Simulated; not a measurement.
A plane-wave DFT run (scalar-relativistic PAW potentials unless the input names others): input and command.

```yaml
crystal:
  lattice:
    - [6.1231983773, 0.0, 0.0]
    - [0.0, 6.1231983773, 0.0]
    - [0.0, 0.0, 6.1231983773]
  atoms:
    - { symbol: Al, position: [0.0, 0.0, 0.0] }
    - { symbol: Ga, position: [0.5, 0.5, 0.0] }
    - { symbol: Ga, position: [0.5, 0.0, 0.5] }
    - { symbol: Ga, position: [0.0, 0.5, 0.5] }
    - { symbol: Sb, position: [0.7492407436, 0.7492407436, 0.2507592564] }
    - { symbol: Sb, position: [0.7492407436, 0.2507592564, 0.7492407436] }
    - { symbol: Sb, position: [0.2507592564, 0.7492407436, 0.7492407436] }
    - { symbol: Sb, position: [0.2507592564, 0.2507592564, 0.2507592564] }
basis:
  ecutwfc: 420
kpoints:
  mp_grid: { grid: [6, 6, 6] }
hamiltonian:
  xc: pbesol
scf:
  occupations: { method: gaussian, width: 0.02 }
  max_iter: 75
output:
  forces: true
  eigenvalues: true
  stress: true
magnetization:
  spin_polarized: 2.5
```

```bash
dft run input.yaml --threads 4 --pin off --max-ram 12288MiB --backend cpu --events-out ev --progress --plain --runs-dir out
```

Task: What will the program do with this input?

Result: The program refuses it, because of a value of the wrong type (magnetization.spin_polarized: not typed → 2.5). Without that key it is accepted.

Abridged log:
```
Error: YAML parse error: error: line 29 column 19: invalid boolean (strict mode expects true/false)
  --> <input>:29:19
   |
27 |   stress: true
28 | magnetization:
29 |   spin_polarized: 2.5
   |                   ^ invalid boolean (strict mode expects true/false)
```